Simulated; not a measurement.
Level of theory: DFT PBE, scalar-relativistic, plane waves, PAW. All cells share a 420 eV cutoff and Γ-centred k meshes spaced about 0.3 Å⁻¹ or finer (0.25 for metals, 2π included). Collinear spin where magnetic atoms keep a moment.

All energies are static (0 K, no zero-point motion).

Compare these two cells of CdCoCl₄, each relaxed at this level.

A. (ferromagnetic moments up to 2.5 μB)

```cif
data_structure
_symmetry_space_group_name_H-M 'Cmmm'
_symmetry_Int_Tables_number 65
_cell_length_a 7.6831
_cell_length_b 8.4559
_cell_length_c 7.1411
_cell_angle_alpha 90.000
_cell_angle_beta 90.000
_cell_angle_gamma 90.000
_cell_volume 463.94
loop_
_atom_site_label
_atom_site_type_symbol
_atom_site_symmetry_multiplicity
_atom_site_Wyckoff_symbol
_atom_site_fract_x
_atom_site_fract_y
_atom_site_fract_z
_atom_site_occupancy
Cd1 Cd 2 d 0.00000 0.00000 0.50000 1
Co1 Co 2 a 0.00000 0.00000 0.00000 1
Cl1 Cl 8 o 0.78654 0.00000 0.77084 1
```

B. (ferromagnetic moments up to 2.4 μB)

```cif
data_structure
_symmetry_space_group_name_H-M 'P-43m'
_symmetry_Int_Tables_number 215
_cell_length_a 5.5118
_cell_length_b 5.5118
_cell_length_c 5.5118
_cell_angle_alpha 90.000
_cell_angle_beta 90.000
_cell_angle_gamma 90.000
_cell_volume 167.45
loop_
_atom_site_label
_atom_site_type_symbol
_atom_site_symmetry_multiplicity
_atom_site_Wyckoff_symbol
_atom_site_fract_x
_atom_site_fract_y
_atom_site_fract_z
_atom_site_occupancy
Cd1 Cd 1 a 0.00000 0.00000 0.00000 1
Co1 Co 1 b 0.50000 0.50000 0.50000 1
Cl1 Cl 4 e 0.73718 0.73718 0.73718 1
```

Question: Which would you expect to be lower, and how large is the difference?

Answer: A is lower, by 24 meV/atom. A has space group Cmmm (No. 65), 38.7 Å³/atom and a gap of 0.43 eV on its mesh; B has space group P-43m (No. 215), 27.9 Å³/atom and a gap of 0.52 eV. In A, Cd has 4 Cl at 2.54 Å; Co has 4 Cl at 2.32 Å; Cl has 1 Co at 2.32 Å and 1 Cd at 2.54 Å. In B, Cd is surrounded by 4 Cl at 2.51 Å; around Co lie 4 Cl at 2.26 Å; Cl has 1 Co at 2.26 Å and 1 Cd at 2.51 Å. Both come from trial cells of a structure search, whose lowest cell (Cmmm, 23.3 Å³/atom) lies 90 meV/atom below the lower of the two.

No dispersion correction is applied, so the spacing and binding between layers, chains or molecules are poorly described (Cmmm), and this can change margins and order among such cells. Kohn–Sham gaps at this level usually fall short of measured ones. No Hubbard U is applied to the 3d shell of Co. Another magnetic order may lie lower. Cells relaxed within their symmetry can be saddle points. Some candidate types were left out of the draw beforehand, so a known form may be missing.

Cost: 3 of the runs behind this (PBE cell relaxation; inputs of 6 atoms) took 3.4 to 10 min of wall time each, on one thread of Arm Neoverse V1. Launch command: `dft run input.yaml --threads 1 --pin off --max-ram 2560MiB --backend cpu --events-out ev --progress --plain --runs-dir out`. The hosts were shared, so the times are rough. The program was a development build.
